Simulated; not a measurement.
All numbers below come from DFT PBE, scalar-relativistic, plane waves, PAW. Settings: cutoff 420 eV, Γ-centred meshes spaced at most about 0.3 Å⁻¹, and about 0.25 Å⁻¹ or finer for metals (2π included), Gaussian smearing. No spin polarisation.

Each guess is relaxed in cell and atoms at zero pressure, on a coarse mesh first where it starts far from rest and then on a converged one. The steps can't lower the symmetry of the start, but it can rise. Energies are static (0 K, no zero-point motion).

Two unrelaxed guesses for Ge₂Sb₂Se:

A.

```
CELL_PARAMETERS angstrom
4.52273 0.00000 0.00000
-2.26137 3.91680 0.00000
0.00000 0.00000 7.52955
ATOMIC_POSITIONS crystal
Ge 0.33333 0.66667 0.25490
Ge 0.66667 0.33333 0.74510
Sb 0.33333 0.66667 0.63361
Sb 0.66667 0.33333 0.36639
Se 0.00000 0.00000 0.00000
```

B.

```
CELL_PARAMETERS angstrom
4.44472 0.00000 0.00000
0.00000 4.44472 0.00000
0.00000 0.00000 6.24612
ATOMIC_POSITIONS crystal
Ge 0.50000 0.50000 0.20100
Ge 0.50000 0.50000 0.79900
Sb 0.00000 0.00000 0.74003
Sb 0.00000 0.00000 0.25997
Se 0.50000 0.50000 0.50000
```

Question: Which guess leads to the lower structure, and by how much?

Answer: A ends lower, by 66 meV/atom. A: P-3m1 at 26.7 Å³/atom → P-3m1 at 24.8 Å³/atom; B: P4/mmm at 24.7 Å³/atom → P4/mmm at 28.7 Å³/atom. Counting Ge or Sb atoms around Se (for each partner element, those within 1.25 times its shortest distance or 1.15 times the sum of covalent radii, where it is the nearest in units of that sum or under 1.3; the shortest distance is added where it exceeds 1.18 times the sum of covalent radii), the end of A has Se 6 from 2.9 Å and the end of B has Se 2. The end of B holds Sb–Sb pairs (shortest 2.82 Å); in the end of A the shortest Sb–Sb distance is 3.13 Å, near bonding range too. End of A. Conventional cell: a = 4.013 Å, c = 8.899 Å. Ge is surrounded by 3 Se at 2.86 Å and 3 Sb at 2.89 Å; Sb is surrounded by 3 Ge at 2.89 Å and 3 Sb at 3.13 Å; around Se lie 6 Ge at 2.86 Å. End of B. Conventional cell: a = 4.113 Å, c = 8.467 Å. Ge has 1 Se at 2.43 Å and 4 Sb at 2.94 Å; Sb has 1 Sb at 2.82 Å and 4 Ge at 2.94 Å; Se has 2 Ge at 2.43 Å.

Ends held by symmetry can be saddle points. Even the lowest of the cells shown lies +0.10 eV/atom against the elements. These runs have no spin–orbit coupling, which can matter for Sb. Some structure types and database cells were kept out of the candidates from the start, so a known form may be missing.
